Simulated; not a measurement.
## Co, dhcp: geometry optimisation

These are results of DFT, r2SCAN, plane waves (500 eV) with PAW, scalar-relativistic, not measurements. (PAW data from PBE, frozen cores regenerated.)

k-point mesh 14×14×4, Fermi-Dirac smearing 0.1 eV, no spin polarisation. Cell and atoms relax.

Starting structure:

```xyz
4
Lattice="2.5019 0.0000 0.0000 -1.2509 2.1667 0.0000 0.0000 0.0000 8.1712" Properties=species:S:1:pos:R:3 pbc="T T T"
Co    0.0000    0.0000    0.0000
Co    0.0000    0.0000    4.0856
Co    0.0000    1.4445    2.0428
Co    1.2509    0.7222    6.1284
```

Task: What cell does the relaxation end in?

Result: P6_3/mmc with a = 2.417 Å, c = 7.878 Å (c/a = 3.259); 9.97 Å³ per atom against 11.07 at the start (-10.0 %).

Task: How much energy does the relaxation gain?

Result: 88.6 meV per atom.

Spin polarisation is off here; a magnetic state may lie lower.

Time and hardware: the r2SCAN relaxation behind this (4 atoms in its input) took 2.6 min of wall time on one thread of Intel Xeon Platinum 8259CL (Skylake/Cascade Lake). The host was shared, and the program was a development build.
